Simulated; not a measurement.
Two states of LaFePO

```
La Fe P O
1.0
     4.03317   -0.02937   -0.00009
    -0.02937    3.99851   -0.00601
    -0.00019   -0.01302    8.70830
La Fe P O
2 2 2 2
Direct
  0.26643 0.26172 0.14020
  0.80005 0.66531 0.83050
  0.78400 0.24631 0.49543
  0.18233 0.73088 0.51572
  0.25348 0.27982 0.67595
  0.79598 0.72166 0.33611
  0.73174 0.25580 0.02483
  0.19242 0.76050 0.00015
```

Single point with PBE. Cutoff 420 eV, PAW datasets, 5×5×2 (shifted by 0.5, 0, 0.5 steps) k mesh, fermi-dirac filling (width 0.1 eV).

State A: Fe3 down, Fe4 up (collinear spin). State B: Fe3 up, Fe4 up (collinear spin).

Question: Which state is lower, and how do they differ?

Answer: State A is lower by 16.8 meV an atom at zero smearing; in free energy at this smearing B lies +15.7 meV an atom from A.

```json
{"state": "A", "free energy (meV/atom)": "0.0", "largest moment in a small sphere (μB)": "2.31", "net moment (μB/cell)": "0.09", "gap on mesh (eV)": "metal", "pressure (GPa)": "0.2", "largest force (eV/Å)": "3.39"}
{"state": "B", "free energy (meV/atom)": "15.7", "largest moment in a small sphere (μB)": "2.27", "net moment (μB/cell)": "4.30", "gap on mesh (eV)": "metal", "pressure (GPa)": "-0.3", "largest force (eV/Å)": "3.38"}
```

Origin: a cell with some sites substituted, so it need not be a known compound. Caveats: semilocal functionals often miss the gap of such magnets; the k mesh is coarse if the cell is a metal; atoms or cell far from equilibrium.

Of two timed runs behind this (inputs of 8 atoms), the shorter took 81 s of wall time and the longer 91 s, on one thread (processor not recorded). The program was a development build.
